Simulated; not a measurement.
## YbZn₂P₂: rattling a relaxed structure

It was reached by relaxing an invented guess, and it needn't be the stable form of this composition.

Computed with DFT PBE, scalar-relativistic, plane waves, PAW. Settings: cutoff 420 eV, Γ-centred mesh 12×12×6 on the computed 5-atom cell, Gaussian smearing of 0.10 eV; no spin polarisation.

The cell below (5 atoms, space group P-3m1 (No. 164)) is relaxed within its symmetry.

```
Yb Zn P
1.0
     4.04450    0.00000    0.00000
    -2.02225    3.50264    0.00000
     0.00000    0.00000    6.63712
Yb Zn P
1 2 2
Cartesian
  0.0000 0.0000 0.0000
  2.0223 1.1675 2.4070
  0.0000 2.3351 4.2301
  2.0223 1.1675 4.9353
  0.0000 2.3351 1.7018
```

For the test a repeat of it with 10 atoms (edges 4.04, 4.04, 13.27 Å) was strained at random (σ = 1.5 % a component), the atoms were moved at random (σ = 0.10 Å), and all was relaxed again on a coarse 6×6×2 mesh (in the run’s order of axes) with 0.20 eV smearing, with no symmetry imposed.

The 4f shell of Yb is treated without a Hubbard U. Trial moments died out on the coarse mesh, so the last step has no spin; another magnetic start might hold.

Question: Does it come back?

Answer: It returns, within 1 meV/atom of the unmoved cell on that mesh and with the same symmetry when read at 0.1 Å. So it is stable against the distortions that fit this cell and that this random move excites. Modes that don't fit the cell aren't tested.

Wall time of the runs with 5 to 10 atoms in the input, where recorded: PBE single point (2 runs), 12 to 25 s each; PBE cell relaxation (3 runs), 20 s to 7.2 min each. They ran on one thread of Arm Neoverse V1. Launch command: `dft run input.yaml --threads 1 --pin off --max-ram 2560MiB --backend cpu --events-out ev --progress --plain --runs-dir out`. This isn't a like-for-like benchmark. The hosts were shared, and the program was a development build.
